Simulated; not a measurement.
# Does the screen's order of HoPt₂ cells survive refinement?

Level of theory: DFT PBE, scalar-relativistic, plane waves, PAW, and for the lanthanide a 4f-in-core norm-conserving potential. The screen uses 690 eV, coarse Γ-centred meshes (up to 0.6 Å⁻¹ on the start cell), Gaussian smearing of 0.2 eV, tolerances of 0.08 eV/Å and 0.8 GPa and 16 steps at most, with the symmetry of each start kept. No spin polarisation. Energies are free energies per atom, good to about 0.1 eV/atom between metallic cells, end volumes are rough, and groups of ends are read at 0.1 Å.

The best distinct ends for HoPt₂, in the order of the screen (coordination counts all near atoms (those within 1.25 times the shortest distance at each site; a plus sign parts nearer from farther groups)):

| cell | form | sites | coordination | k mesh | V (Å³/atom) | ΔF (meV/atom) |
| --- | --- | --- | --- | --- | --- | --- |
| 1 | cubic Laves (C15) type, Fd-3m | Ho 8b; Pt 16c | Ho 16, Pt 6+6 | 4×4×4 | 18.8 | 0 |
| 2 | P6/mmm | Ho 1b; Pt 2c | Ho 12+2, Pt 3+6 | 5×5×5 | 20.6 | 157 |
| 3 | Immm | Ho 2a; Pt 4i | Ho 12, Pt 12 | 6×6×6 | 18.7 | 223 |

Each was then relaxed again at the same cutoff on a converged mesh (about 0.25 Å⁻¹ or finer for metals, 0.3 Å⁻¹ for insulators) with narrower smearing and tight tolerances.

**Question.** Does the order hold, and how far do the energies move?

**Answer.** The order holds; relative to cell 1, the largest shift is 12 meV/atom, for cell 3.

| cell | k mesh | smearing (eV) | V (Å³/atom) | ΔE (meV/atom) | shift from the screen (meV/atom) | gap on mesh (eV) |
| --- | --- | --- | --- | --- | --- | --- |
| 1 | 8×8×8 | 0.10 | 18.8 | 0 | 0 | 0.00 |
| 2 | 12×12×10 | 0.10 | 20.7 | 150 | -7 | 0.00 |
| 3 | 14×14×14 | 0.10 | 18.8 | 212 | -11 | 0.00 |

Energies count from cell 1; meshes are those of each computed cell. The screen's values are free energies at wide smearing, which favour metallic cells; the refined ones are extrapolated to zero smearing.

Spin–orbit coupling, which can matter for Pt, is left out. Some candidate types were left out of the draw beforehand, so a known form may be missing.

The lanthanide is trivalent by construction, without f bands, f moments or other valences.

Run times: 6 of the runs behind this (PBE cell relaxation; inputs of 3 to 6 atoms) needed 16 s to 4.6 min of wall time each (median 69 s), on one thread of Arm Neoverse V2. Launch command: `dft run input.yaml --threads 1 --pin off --max-ram 2816MiB --backend cpu --events-out ev --progress --plain --runs-dir out`. The hosts were shared, so the times are rough. The program was a development build.
